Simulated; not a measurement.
# Structures of CaMgB: which is lowest?

Plane-wave DFT with scalar-relativistic PAW potentials, cutoff 420 eV, Γ-centred meshes chosen by cell and gap, Gaussian smearing with energies taken to zero width. Every cell was relaxed (cell and atoms) in a run of its own, within the symmetry of its start. Functional: PBE.

Relaxed structures (starts from databases or built by putting these elements on another compound's sites):
A. P6_3/mmc, 6 atoms in the computed cell, a = 4.257 Å, c = 7.336 Å; sites (symmetry × multiplicity) Ca -3m. × 2, Mg -6m2 × 2, B -6m2 × 2; start: built
B. P6_3mc, 6 atoms in the computed cell, a = 4.044 Å, c = 9.291 Å; sites (symmetry × multiplicity) Ca 3m. × 2, Mg 3m. × 2, B 3m. × 2; start: built

**Question.** Rank them by energy. Could pressure change the order?

**Answer.**
| structure | group | E − E(lowest) (meV/atom) | V (Å³/atom) | gap on mesh (eV) |
| --- | --- | --- | --- | --- |
| A | P6_3/mmc | 0.0 | 19.19 | 0.00 |
| B | P6_3mc | 48 | 21.93 | 0.00 |

A is lowest, 48 meV/atom under B. The lowest is also the densest of these, so pressure wouldn't bring one of the others in at first order. Other structures may lie lower than all of these, and vibrations aren't counted.

Time and hardware: of two timed runs behind this (PBE cell relaxation; inputs of 6 atoms), the shorter took 71 s of wall time and the longer 1.8 min, on one thread of Arm Neoverse V2. Launch command: `dft run input.yaml --threads 1 --pin off --max-ram 2560MiB --backend cpu --events-out ev --progress --plain --runs-dir out`. The hosts were shared with other jobs. The program was a development build.
